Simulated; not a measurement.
# TaS2: the cost of one run

Program: an electronic-structure code. Level of theory: DFT PBE+D3(BJ), scalar-relativistic, plane waves, PAW. These are calculated values, not measurements.

## Step 1: The structure to begin with

The structure is hexagonal, space group P6_3/mmc (No. 194). The conventional cell has a = 3.303 Å, b = 3.303 Å, c = 11.722 Å, α = 90.00°, β = 90.00°, γ = 120.00°. Ta (site symmetry -6m2) has 6 S at 2.47 Å as nearest neighbours. Around S (site symmetry 3m) lie 3 Ta at 2.47 Å.

Structure file:

```xyz
6
Lattice="3.3033 0.0000 0.0000 -1.6517 2.8608 0.0000 0.0000 0.0000 11.7224" Properties=species:S:1:pos:R:3 pbc="T T T"
Ta    0.0000    0.0000    2.9306
Ta    0.0000    0.0000    8.7918
S     0.0000    1.9072    1.3656
S     1.6517    0.9536    7.2268
S     0.0000    1.9072    4.4956
S     1.6517    0.9536   10.3568
```

It is the result of an earlier relaxation at this level (volume 18.46 Å³/atom; gap on the mesh: none (metal)).

## Step 2: Strained cells: the elastic tensor

input.yaml reads:

```yaml
crystal:
  lattice:
    - [3.3033302352, 0.0, 0.0]
    - [-1.6516651176, 2.8607679008, 0.0]
    - [0.0, 0.0, 11.7224038792]
  atoms:
    - { symbol: Ta, position: [0.0, 0.0, 0.25] }
    - { symbol: Ta, position: [0.0, 0.0, 0.75] }
    - { symbol: S, position: [0.3333333333, 0.6666666667, 0.1164962987] }
    - { symbol: S, position: [0.6666666667, 0.3333333333, 0.6164962987] }
    - { symbol: S, position: [0.3333333333, 0.6666666667, 0.3835037013] }
    - { symbol: S, position: [0.6666666667, 0.3333333333, 0.8835037013] }
basis:
  ecutwfc: 420
kpoints:
  mp_grid: { grid: [12, 12, 4] }
hamiltonian:
  xc: pbe
  dispersion: d3bj
scf:
  occupations: { method: fermi_dirac, width: 0.15 }
output:
  forces: true
  stress: true
  eigenvalues: true
elastic:
  mode: relaxed_ion
  amplitude: 0.005
  stencil: two_point
```

Command:

```console
$ dft run input.yaml --threads 2 --pin off --max-ram 5120MiB --backend cpu --events-out ev --progress --plain --runs-dir out
```

**Question.** How long does this run take on 2 threads of AMD EPYC 9R45 (Zen 5), shared host, and how much memory does it need?

About 1.9 min, with a peak of 0.87 GiB.
